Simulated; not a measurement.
## Ca3BN2, a cell with a point defect

```xyz
6
Lattice="3.5560 -0.2083 -0.1469 -0.2083 3.5552 0.0649 -0.3400 0.1501 8.1749" Properties=species:S:1:pos:R:3 pbc="T T T"
N    -0.2039    0.1794    5.2475
Ca    1.4608    1.5036    2.2183
Ca    1.4972    1.8148    5.7958
N     1.2191    1.9206    8.1153
Ca    0.1159    0.0073    0.0641
B     3.1182    3.3098    3.9819
```

The numbers come from plane-wave PAW DFT: r2SCAN, no spin polarisation, 500 eV, 5×5×3 Γ-centred k points, fermi-dirac occupations (width 0.1 eV). Nothing was relaxed. The cell carries a charge of +1 e on a uniform background.

- Forces: The largest is on B6: 7.77 eV/Å, components (-0.08, -1.10, -7.69). It makes 178° with the line to a nearest neighbour, N1 at 1.20 Å, pointing away from it.
- Charges: Bader charges in e: Ca +1.41 to +1.56, B +0.62, N -2.15 to -1.89. In the mean Ca gives up most and N takes most.
- Electronic structure: The gap on the k mesh is 0.41 eV; the mesh may miss the band edges, so the true gap of this level can be smaller.

Origin: a cell with a point defect, so it need not be a known compound. Caveats: an odd or shifted mesh can miss the band edges, so this level's true gap may be smaller; atoms or cell far from equilibrium; charged cell with a uniform background.

Cost: the run behind this (6 atoms in its input) took 47 s on 2 threads (processor not recorded). The program was a development build.
